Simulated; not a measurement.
# LaRh₂: input and output

The input, for the program (plane waves, PAW):

```yaml
crystal:
  lattice:
    - [0.0, 3.908276, 3.908276]
    - [3.908276, 0.0, 3.908276]
    - [3.908276, 3.908276, 0.0]
  atoms:
    - { symbol: Rh, position: [0.625, 0.625, 0.625] }
    - { symbol: Rh, position: [0.125, 0.625, 0.625] }
    - { symbol: Rh, position: [0.625, 0.625, 0.125] }
    - { symbol: Rh, position: [0.625, 0.125, 0.625] }
    - { symbol: La, position: [0.0, 0.0, 0.0] }
    - { symbol: La, position: [0.25, 0.25, 0.25] }
  symmetry: { tolerance: 0.0003 }
kpoints:
  mp_grid: { grid: [8, 8, 8], shift: [0, 0, 0] }
  band_path:
    path:
      - [0.0, 0.0, 0.0]
      - [0.5, 0.0, 0.5]
      - [0.625, 0.25, 0.625]
      - [0.375, 0.375, 0.75]
      - [0.0, 0.0, 0.0]
      - [0.5, 0.5, 0.5]
      - [0.5, 0.25, 0.75]
      - [0.5, 0.0, 0.5]
    npoints: 8
magnetization:
  spin_polarized: false
scf:
  occupations: { method: gaussian, width: 0.0636 }
  lower_state_search: "off"
  max_iter: 200
hamiltonian:
  pseudopotentials: { kind: paw }
  xc: pbe
basis:
  ecutwfc: 420
  fft_grid_basis: typed
output:
  forces: true
  stress: true
  eigenvalues: true
  bader: true
  populations: true
  elf: true
  write_potential: true
  volumetric_format: npy
  dos:
    e_range: [-12, 8]
    de: 0.05
    projected: { site_lists: { La: [La], Rh: [Rh] } }
checkpoint:
  read: saved_state
```

The run starts from an earlier solution of this cell. 

Parts of the output:

```
La: projections on atomic orbitals take those of the free atom [Kr 4d10] 4f0 5s2 5p6 5d1 6s2, of charge +0.00 (hamiltonian.pseudopotentials.projection_atoms); the dataset's partial waves leave at most 1.9e-5 of an orbital's norm unspanned inside its sphere
Pseudopotentials: kind: paw
Pseudopotential: Rh, paw, valence charge 17, recommended cutoff 420 eV (normal), Rh.paw
Pseudopotential: La, paw, valence charge 11, recommended cutoff 420 eV (normal), La.paw
Functional definition: PBE
  exchange = pbe_x(kappa = kappa, mu = beta*pi^2/3)
  correlation = pbe_c(beta = beta)
Crystal: 6 atoms, lattice volume = 119.395 Å³
Basis set: ecut = 420 eV, 2277 PW (Γ), exchange–correlation on 80×80×80 points (8 copies of the dense FFT grid, shifted against one another)
Bands: 54, of which v1, the nominal top of the filled ones, is band 45 counted from 1 (44 counted from 0)
Symmetry: 48 space group operations
Space group: Fd-3m (ITA 227), of the structure as read, at distance tolerance 1.5e-3 Å
k-points: 29 of 512
Initial density: read from a saved state, or passed on in memory by an earlier SCF of this step, an earlier step, the calling program or the single point that the run made first
Functional: x = pbe(κ = 0.804, μ = 0.2195), c = pbe(β = 0.0667)
SCF iter   1: F=—  Δρ=4.26e-3  dr2=3.50e-2
SCF iter   2: F=—  Δρ=1.41e-3  dr2=2.89e-3
SCF iter   3: F=—  Δρ=4.26e-4  dr2=1.35e-4
SCF iter   4: F=—  Δρ=6.17e-5  dr2=3.28e-6
SCF iter   5: F=—  Δρ=2.36e-5  dr2=5.76e-7
SCF iter   6: F=-38115.7183 eV  Δρ=5.32e-6  dr2=5.32e-8
Free energy (F): -38115.7183 eV
Harris-Foulkes:  -38115.7183 eV  (|F-HF|=3.89e-8)
Internal energy: -38115.7145 eV  (E = F + TS)
E sigma→0 (E₀):  -38115.7164 eV
Entropy (-TS):   -0.0038 eV (-0.630 meV/atom)
Fermi energy:    16.8159 eV
--- Stress (GPa, compression-positive) ---
       -5.5450       0.0000       0.0000
        0.0000      -5.5450       0.0000
        0.0000       0.0000      -5.5450
  P = ⅓ Tr σ = -5.5450 GPa (-55.450 kbar)
--- Löwdin populations: 6 sites ---
  site symbol       q [e]
     0     Rh     16.9604
     1     Rh     16.9604
     2     Rh     16.9604
     3     Rh     16.9604
     4     La     10.9183
     5     La     10.9183
  spilling = 0.0036 (of n_electrons = 90.0000)
--- Bader charges: 6 sites ---
  site symbol  charge [e]  shift [e]
     0     Rh     -0.6602     0.0000
     1     Rh     -0.6602     0.0000
     2     Rh     -0.6602     0.0000
     3     Rh     -0.6602     0.0000
     4     La      1.3203     0.0000
     5     La      1.3203     0.0000
```

Origin: a known structure type with other elements, at an estimated volume, so it need not be a known compound. Caveats: f levels without a U or exact exchange are poorly placed.

Cost: the run behind this (6 atoms in its input) took 46 s (wall time) on one thread (processor not recorded). The program was a development build.
